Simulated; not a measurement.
The calculation used DFT PBE, scalar-relativistic, plane waves, PAW. Settings: cutoff 420 eV, Γ-centred meshes spaced at most about 0.3 Å⁻¹, and about 0.25 Å⁻¹ or finer for metals (2π included), Gaussian smearing. No spin polarisation.

Temperature and zero-point effects are left out.

Question: Which of these relaxed structures of Ga₂SnSe₃ is the lowest in energy?
A.

```
Ga Sn Se
1.0
     4.03319    0.00000    0.00000
     0.00000    4.03319    0.00000
     0.00000    0.00000    8.64281
Ga Sn Se
2 1 3
Direct
  0.00000 0.00000 0.90309
  0.50000 0.50000 0.60681
  0.50000 0.50000 0.26328
  0.00000 0.00000 0.60783
  0.00000 0.00000 0.20703
  0.50000 0.50000 0.91196
```

B.

```
Ga Sn Se
1.0
     4.24979    0.00000    0.00000
     0.00000    4.24979    0.00000
     0.00000    0.00000    9.46882
Ga Sn Se
2 1 3
Direct
  0.00000 0.00000 0.69108
  0.00000 0.00000 0.30892
  0.00000 0.00000 0.00000
  0.00000 0.50000 0.50000
  0.50000 0.00000 0.50000
  0.50000 0.50000 0.00000
```

C.

```
Ga Sn Se
1.0
     3.96630    0.00000    0.00000
     0.00000    3.96630    0.00000
     0.00000    0.00000    9.83478
Ga Sn Se
2 1 3
Direct
  0.00000 0.50000 0.61634
  0.50000 0.00000 0.38366
  0.00000 0.00000 0.00000
  0.00000 0.50000 0.34859
  0.50000 0.00000 0.65141
  0.50000 0.50000 0.00000
```

D.

```
Ga Sn Se
1.0
     5.14396    0.00000    0.00000
    -2.57198    4.45480    0.00000
     0.00000    0.00000    8.49037
Ga Sn Se
2 1 3
Direct
  0.66667 0.33333 0.50000
  0.33333 0.66667 0.00000
  0.66667 0.33333 0.00000
  0.00000 0.00000 0.35978
  0.00000 0.00000 0.64022
  0.00000 0.00000 0.00000
```

E.

```
Ga Sn Se
1.0
     3.55718    0.00000    0.00000
     0.00000    3.55718    0.00000
     0.00000    0.00000   10.57417
Ga Sn Se
2 1 3
Direct
  0.00000 0.00000 0.34637
  0.00000 0.00000 0.65363
  0.00000 0.00000 0.00000
  0.50000 0.50000 0.16834
  0.50000 0.50000 0.50000
  0.50000 0.50000 0.83166
```

Answer: A. The next of these, C, lies 119 meV/atom higher. Forms: A P4mm; C P-4m2; E P4/mmm; B P4/mmm; D P-6m2. Counting Se atoms around Ga and Sn (those within 1.25 times the shortest such distance or 1.15 times the sum of covalent radii, 1.27 where that leaves under three; the shortest distance is added where it exceeds 1.18 times the sum of covalent radii; a slash parts the counts of unlike sites): A has Ga 5/6, Sn 5; C has Ga 5, Sn 4; E has Ga 8 from 3.0 Å, Sn 8 from 3.1 Å; B has Ga 4, Sn 4; D has Ga 3 from 3.0 Å/6 from 3.2 Å, Sn 3. D holds Se–Se pairs (shortest 2.38 Å) (bonds between like non-metal atoms; other contacts aren't counted). All come from invented guesses.

The k mesh leaves some 4 meV/atom of noise in the energy of each metallic cell. No dispersion correction is applied, so the spacing and binding between layers, chains or molecules are poorly described (P-4m2, P-6m2), and this can change margins and order among such cells. Cells relaxed within their symmetry can be saddle points. Some types were kept out of the candidates beforehand, so the set may lack a known form.
